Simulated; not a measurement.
# Al₂P₃ polymorphs, one row open

Theory: DFT PBE, scalar-relativistic, plane waves, PAW. Settings: cutoff 420 eV, Γ-centred meshes spaced at most about 0.3 Å⁻¹, and about 0.25 Å⁻¹ or finer for metals (2π included), Gaussian smearing. No spin polarisation.

Temperature and zero-point effects are left out. Rows are sorted by volume; energies count from the lowest form computed. Coordination counts P atoms around Al (those within 1.25 times the shortest such distance or 1.15 times the sum of covalent radii, 1.27 where that leaves under three; a plus sign parts nearer from farther groups; the shortest distance is added where it exceeds 1.18 times the sum of covalent radii; a slash parts the counts of unlike sites). The table shows 7 of 13 forms computed.

| row | form | source | atoms | coordination | V (Å³/atom) | gap on mesh (eV) | ΔE (meV/atom) |
| --- | --- | --- | --- | --- | --- | --- | --- |
| 1 | P-62m | invented | 5 | Al 6 | 16.4 | 0 | 319 |
| 2 | P4/mmm | invented | 5 | Al 4+4 | 16.6 | 0 | 276 |
| 3 | C2/m | invented | 5 | Al 6 | 16.8 | 0 | 0 |
| 4 | P1 | invented | 10 | Al 4/5/6 | 18.0 | 0 | ? |
| 5 | Amm2 | invented | 5 | Al 5 | 18.1 | 0 | 373 |
| 6 | P6/mmm | invented | 5 | Al 6/12 from 3.6 Å | 23.0 | 0 | 885 |
| 7 | P6/mmm | invented | 5 | Al 3 | 24.5 | 0 | 892 |

The cell of row 4:

```yaml
crystal:
  lattice:
    - [3.40250, 0.00000, 0.00000]
    - [1.56516, 6.15686, 0.00000]
    - [0.41099, 0.02630, 8.57035]
  atoms:
    - { symbol: Al, position: [0.32415, 0.68858, 0.79324] }
    - { symbol: Al, position: [0.75502, 0.21829, 0.70758] }
    - { symbol: Al, position: [0.70982, 0.29166, 0.09749] }
    - { symbol: Al, position: [0.37140, 0.84276, 0.42061] }
    - { symbol: P, position: [0.61576, 0.41754, 0.46758] }
    - { symbol: P, position: [0.96937, 0.88221, 0.03063] }
    - { symbol: P, position: [0.82589, 0.85947, 0.61838] }
    - { symbol: P, position: [0.18817, 0.34574, 0.88024] }
    - { symbol: P, position: [0.21237, 0.24114, 0.33010] }
    - { symbol: P, position: [0.52806, 0.71261, 0.15416] }
```

Task: Estimate the missing energy, and say where the row ranks.

Result: 20 meV/atom, which puts it above row 3 and below row 2. Counting P atoms around Al, row 4 has Al 4/5/6 and the lowest form (row 3) has Al 6. Row 4 and the lowest form (row 3) both hold P–P chains.

An observed structure of this formula, if there is one, may be missing.

For metals, differences of a few meV/atom aren't resolved. In C2/m, P4/mmm, P-62m, Amm2, P6/mmm at 23.0 Å³/atom and others an odd number of electrons in the primitive cell allows no gap without spin; a larger cell or a magnetic state could open one. Cells relaxed within their symmetry can be saddle points. Some candidate types were left out of the draw beforehand, so a known form may be missing.

At 20 meV/atom, row 4 lies close to the C2/m form, while Amm2, with almost the same volume, lies at 373 meV/atom. Density therefore doesn't set the order, and neither does the Al coordination number alone, since P-62m shares Al 6 with the lowest form yet lies at 319 meV/atom. The P–P chains common to rows 3 and 4 probably matter more: they let phosphorus complete much of its octet by covalent bonding where aluminium supplies too few electrons for isolated phosphide ions throughout.

The octet count also suggests why row 4 has no gap on the mesh despite its even electron number. Its cell combines zigzag chains, whose two-bonded P atoms each need one extra electron, with isolated phosphide ions. Together these take up fewer electrons than aluminium can give, and the surplus probably enters P–P antibonding or Al-derived states. A different pattern of P–P bonds could balance the count. The small energy difference between rows 3 and 4 doesn't show that either resists decomposition into AlP and phosphorus.
